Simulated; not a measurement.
SiGeFF as a chair-type functionalised monolayer at its r2SCAN geometry, run at 2 levels of theory. No spin polarisation. The prototype was imposed, so other structures may be more stable.

The LDA input:
```yaml
crystal:
  lattice:
    - [4.0396079838, 0.0, 0.0]
    - [-2.0198039919, 3.4984031353, 0.0]
    - [0.0, 0.0, 31.5044]
  atoms:
    - { symbol: Si, position: [0.3333333333, 0.6666666667, 0.3280584132] }
    - { symbol: Ge, position: [0.6666666667, 0.3333333333, 0.3072768933] }
    - { symbol: F, position: [0.3333333333, 0.6666666667, 0.3791828443] }
    - { symbol: F, position: [0.6666666667, 0.3333333333, 0.2519747836] }
  periodic: [true, true, false]
kpoints:
  mp_grid: { grid: [12, 12, 1] }
  band_path:
    path: [[0.0, 0.0, 0.0], [0.5, 0.0, 0.0], [0.3333333333, 0.3333333333, 0.0]]
    npoints: 1
hamiltonian:
  xc: lda
scf:
  occupations: { method: fixed }
  n_extra_bands: 5
output:
  forces: true
  stress: true
  eigenvalues: true
```

Main results, then, where recorded, the levels near the gap in eV from the Fermi energy (columns number the bands from 0), one row a point of the path (Γ, M, K):
```
Crystal: 4 atoms, lattice volume = 445.226 Å³
Symmetry: 6 space group operations
Space group: P3m1 (ITA 156)
```
```
Basis set: ecut = 420 eV, 8745 PW (Γ)
k-points: 19 of 144 (time reversal used)
SCF 1 converged in 7 iterations: F = -6411.993206 eV  dr2 = 7.23e-8
Free energy (F): -6411.993206 eV
Fermi energy:    -6.850235 eV
--- Forces (eV/Å), atoms counted from 1 ---
  atom   1  Si      0.00000      0.00000    -0.03057
  atom   2  Ge      0.00000      0.00000    -0.00459
  atom   3  F       0.00000      0.00000    -0.16207
  atom   4  F       0.00000      0.00000      0.19682
--- 2D stress c σ (N/m, compression-positive) ---
       -0.497695       0.000000       0.000000
        0.000000      -0.497695       0.000000
        0.000000       0.000000       0.000000
  P = ½ c Tr σ = -0.4977 N/m
```
```tsv
band_12	band_13	band_14	band_15	band_16	band_17	band_18
-4.005	-4.005	0.000	0.000	0.555	2.464	3.835
-4.344	-4.143	-3.540	-1.140	1.607	3.656	4.655
-4.480	-4.212	-3.592	-2.360	4.328	4.406	5.893
```

With LDA the gap is 0.56 eV and direct, at Γ.

Task: Another run on the same cell gave
```
Basis set: ecut = 500 eV, 11401 PW (Γ)
k-points: 19 of 144 (time reversal used)
SCF 1 converged in 8 iterations: F = -6562.020711 eV  dr2 = 4.17e-8
Free energy (F): -6562.020711 eV
Fermi energy:    -6.884193 eV
--- Forces (eV/Å), atoms counted from 1 ---
  atom   1  Si      0.00000      0.00000      0.00425
  atom   2  Ge      0.00000      0.00000    -0.00510
  atom   3  F       0.00000      0.00000    -0.00750
  atom   4  F       0.00000      0.00000      0.00831
--- 2D stress c σ (N/m, compression-positive) ---
        0.013563       0.000000       0.000000
        0.000000       0.013563       0.000000
        0.000000       0.000000       0.000000
  P = ½ c Tr σ = 0.0136 N/m
```
```tsv
band_12	band_13	band_14	band_15	band_16	band_17	band_18
-4.198	-4.198	0.000	0.000	0.907	3.212	4.153
-4.496	-4.332	-3.714	-1.220	1.950	4.273	5.281
-4.653	-4.358	-3.774	-2.492	4.913	4.984	6.535
```
Which level of theory and mesh gave it?

Result: It is r2SCAN, on 12×12×1; the blocks that differ from the first input, but for the band path:
```yaml
hamiltonian:
  xc: r2scan
```
The r2SCAN gap is direct at Γ: 0.91 eV. The mean stress is close to zero (0.01 N/m).

Totals of different functionals can't be compared.

The runs are scalar-relativistic, without spin-orbit coupling.

Run times: 5 timed runs behind this (inputs of 4 atoms) took 6.7 to 51 s of wall time each (median 17 s), on 4 threads of Arm Neoverse V2. Among them: LDA single point, 6.7 s; r2SCAN single point, 17 s; r2SCAN relaxation, 29 s. Launch command: `dft run input.yaml --threads 4 --pin off --max-ram 5529MiB --backend cpu --events-out ev --progress --plain --runs-dir out`. This isn't a like-for-like benchmark. The hosts were shared, and the program was a development build.
